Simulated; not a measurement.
Input

```yaml
crystal:
  lattice:
    - [-2.2537039146, 2.6239492301, 1.3820213203]
    - [2.6239492301, -2.2537039146, 1.3820213203]
    - [2.6261812143, 2.6261812143, -0.7039163468]
  atoms:
    - { symbol: Pt, position: [0.0147791123, 0.9852208877, 0.0], spin: 1.0 }
    - { symbol: Pt, position: [0.7352208877, 0.2647791123, 0.5], spin: 1.0 }
hamiltonian:
  xc: r2scan
  pseudopotentials:
    kind: paw
    paw:
      Pt: "pseudopotentials/Pt.paw"
basis:
  ecutwfc: 500
  fft_grid_basis: typed
kpoints:
  mp_grid: { grid: [20, 20, 14], shift: [0, 0, 0] }
magnetization:
  spin_polarized: true
scf:
  occupations: { method: fermi_dirac, width: 0.05 }
output:
  stress: true
  write_density: true
  write_potential: true
  elf: true
  volumetric_format: npy
```

and its output:

```
Engine: dft, x86_64-unknown-linux-gnu
Pseudopotentials: kind: paw
Pseudopotential: Pt, paw, valence charge 18, recommended cutoff 500 eV (meta_gga) 
Functional definition: r2SCAN
  parameter k0 = 0.174
  parameter k1 = 0.065
  parameter a1 = 4.9479
  exchange = r2scan_x(k0 = k0, k1 = k1, a1 = a1)
  correlation = r2scan_c
Crystal: 2 atoms, lattice volume = 36.678 Å³
Basis set: ecut = 500 eV, 929 PW (Γ), exchange–correlation on 120×120×120 points (64 copies of the dense FFT grid, shifted against one another)
Bands: 23, of which v1, the nominal top of the filled ones, is band 18 counted from 1 (17 counted from 0)
Symmetry: 4 space group operations
Space group: C2/c (ITA 15), of the structure as read, at distance tolerance 3.3e-5 Å
Magnetic group: BNS 15.85 (UNI 92), of the structure as read, at distance tolerance 3.3e-5 Å
k-points: 1482 of 5600
Non-local potential: Pt, projectors of the file, l = 0: 3, l = 1: 2, l = 2: 2, l = 3: 1
PAW form: soft (Blöchl's): semilocal exchange-correlation on the pseudo side does not see the compensation charge
PAW frozen core: Pt, regenerated for the run's functional (the file was generated under x = pbe(κ = 0.804, μ = 0.2195149727645171), c = pbe(β = 0.06672455060314922))
PAW one-centre angular grid: Pt, 590 points (default); XC on 160 Gauss nodes
Initial density: superposition of atomic densities (chi_scale 0.1, normalization cell)
Starting moments: Σ|m| = 2 μB on 2 of 2 sites
Initial wavefunctions: pseudopotential atomic-orbital guess
Functional: x = r2scan, c = r2scan; τ floored in thin density (d = 2e-4 eV/Å³)
iter 1 solved again at ethr=2.60e-3 eV; its pass at ethr=3.10e-3 eV (dr2=9.35e-1 eV) is discarded
SCF iter   1: F=—  HF=-25072.949837 eV  |F-HF|=—  |Δ(HF+E_count)|=         —  Δρ=3.89e-2 (↑3.89e-2 ↓2.82e-2)  dr2=1.26e0  dr2_τ=2.33e-2  dr2_m=7.30e-2  M=1.147 μB ∫|m|=1.196 μB  β_m=0.70  ethr=2.60e-3  ⟨swp⟩=2.0  Hψ=401922  notcnv=0
Mixer restart at iter 1: flushing history
spin=Collinear: Kerker preconditioning applied to the charge; magnetization (m = ρ↑ − ρ↓) channel mixes plain (no charge-response kernel on spin).
SCF iter   2: F=—  HF=-25072.631602 eV  |F-HF|=—  |Δ(HF+E_count)|=   3.18e-1  Δρ=2.06e-2 (↑2.06e-2 ↓1.88e-2)  dr2=3.90e-1  dr2_τ=1.15e-2  dr2_m=1.29e-2  M=1.045 μB ∫|m|=1.122 μB  β_m=1.00  ethr=2.60e-3  ⟨swp⟩=2.0  Hψ=111811  notcnv=0  defer=2  κ⁻¹=1.0e0(r=1)
...
this state was not tested for a lower state beside it, because the mixer in use, unlike msr1, does not test its closes by its own steps (another_mixer; see scf.mixing.algorithm and scf.lower_state_search)
SCF converged after 29 iterations
Magnetization: 0.0001 μB (18.0000 up, 18.0000 down)
Absolute magnetization: 0.0001 μB (∫|ρ↑−ρ↓|, with the PAW one-centre terms)
Spin contamination: 0.0000 ħ² per cell (⟨S²⟩ above its minimum at these occupations)
Per-site moments (μB) at R_I (Å): [(3.324467140585289e-5, 1.113828922162103), (3.3244671405632346e-5, 1.113828922162103)]
Free energy (F): -25073.057995 eV
Harris-Foulkes:  -25073.057995 eV  (|F-HF|=5.82e-11)
Internal energy: -25073.034974 eV  (E = F + TS)
E sigma→0 (E₀):  -25073.046485 eV
Entropy (-TS):   -0.023021 eV (-11.511 meV/atom)
Fermi energy:    17.846219 eV
--- Per-component energies (eV) ---
  E_band       = -466.094094
  E_kinetic    = 1269.127469
  E_local      = -3546.150936  (includes V_loc(G=0)·N_el)
  E_nonlocal   = 404.242837
  E_hartree    = 1314.806739
  E_xc         = -497.149509
  E_vxc        = -670.479689  (∫ρ·V_xc dr)
  E_paw        = -18959.532261  (= ΣΔE_a)
  E_vpaw       = -595.403865  (= ΣTr[D̂ρ^β])
  E_aug_tail   = 0.000309  (compensation charges beyond the density's cutoff)
  E_vtau       = 42.956302  (kinetic-family band-sum trace: ∫τ·v_τ [+ j·A + Jᵃ·Aᵃ] dr)
  E_ewald      = -5057.916633
  E_core_change = -0.462989  (= ΣΔE_core)
  E_smearing   = -0.023021  (= −TS)
  E_closure    = 0.000000  (closes the sum)
  Σ components = -25073.057995   (vs F -25073.057995, Δ=0.00e0)
--- Stress (GPa, compression-positive) ---
      -19.925628      -1.301537       0.096514
       -1.301537     -19.925628       0.096514
        0.096514       0.096514     -20.547843
  P = ⅓ Tr σ = -20.1330 GPa (-201.330 kbar)
--- Band table (eV; the first three rows and the last of 2964) ---
  k-point 0 ↑: bands = ["-82.3650", "-82.3254", "-36.1237", "-36.0188", "-35.9062", "-35.8499", "-35.7800", "-35.7476", "9.2599", "12.2026", "12.9129", "12.9981", "13.9190", "15.9305", "16.1557", "16.3391", "17.0177", "17.4217", "18.6326", "22.0863", "24.6909", "27.3651", "33.0556"]
  k-point 1 ↑: bands = ["-82.3645", "-82.3259", "-36.1197", "-36.0154", "-35.9055", "-35.8506", "-35.7846", "-35.7510", "9.3335", "12.2400", "12.7557", "13.2190", "13.9021", "15.7616", "16.0418", "16.5294", "17.1314", "17.3301", "18.5577", "21.5924", "24.8634", "27.9056", "33.0653"]
  k-point 2 ↑: bands = ["-82.3630", "-82.3273", "-36.1080", "-36.0055", "-35.9034", "-35.8526", "-35.7983", "-35.7612", "9.5517", "12.3347", "12.6410", "13.5354", "13.8520", "15.5086", "15.8061", "16.8441", "17.0824", "17.3647", "18.3405", "20.4932", "25.3478", "29.1067", "33.1258"]
  k-point 1481 ↓: bands = ["-82.3449", "-82.3449", "-36.1158", "-36.1158", "-35.8789", "-35.8789", "-35.7332", "-35.7332", "11.8232", "11.8232", "13.8268", "13.8268", "15.9514", "15.9514", "16.0792", "16.0792", "16.9365", "16.9365", "17.7730", "17.7730", "22.0899", "22.0899", "35.8981"]
```

Timing: a run of the r2SCAN equation of state behind this (2 atoms in its input) took 3 min (wall time) on 2 threads of Arm Neoverse V1, with a peak memory of 1 GiB. Command: `dft run input.yaml --threads 2 --pin off --max-ram 6144MiB --backend cpu --events-out ev --progress --plain --runs-dir out`. The host was shared with other jobs. The program was a development build.
